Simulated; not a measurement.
**Notes on K3P**

```
P K
1.0
     5.81502    0.00000    0.00000
    -2.90751    5.03596    0.00000
     0.00000    0.00000   10.27204
P K
2 6
Direct
  0.33330 0.66670 0.25000
  0.66660 0.33330 0.75000
  0.00000 0.00000 0.25000
  0.00000 0.00000 0.75000
  0.33330 0.66670 0.58300
  0.66660 0.33330 0.08300
  0.33330 0.66670 0.91700
  0.66670 0.33340 0.41700
```

The numbers come from plane-wave PAW DFT: PBE, no spin polarisation, 420 eV, 5×5×3 Γ-centred k points, fermi-dirac occupations (width 0.06 eV). Nothing was relaxed.

Where is the largest force?

The largest is on K5 (and as large on other atoms): 0.14 eV/Å, components (0.00, 0.00, -0.14). It makes 0° with the line to a nearest neighbour, P1 at 3.42 Å, pointing towards it.

What do density and ELF say about some of the short contacts?

P–K at 3.36 Å: least valence density 0.08 e/Å³ and ELF 0.07 there. K–K at 3.43 Å: least valence density 0.03 e/Å³ and ELF 0.01 there, so no covalent bond. These are pseudo-fields; inside the PAW spheres they differ from the all-electron ones.

Metal or insulator?

Counting bands on this mesh leaves a gap of 0.20 eV, but it is narrow, so a finer mesh and a narrower smearing would have to settle it.

What is the formation energy?

-0.23 eV an atom against the elements' usual phases (free molecules for gases, crystals otherwise, with no correction for O₂ or N₂), so it is bound against them; other compounds may still compete. Relaxing would lower it.

Origin: a known structure type with other elements, at an estimated volume, so it need not be a known compound. Caveats: the gap is not wide against the smearing.

The run behind this (8 atoms in its input) needed 58 s (wall time) on one thread (processor not recorded). The program was a development build.
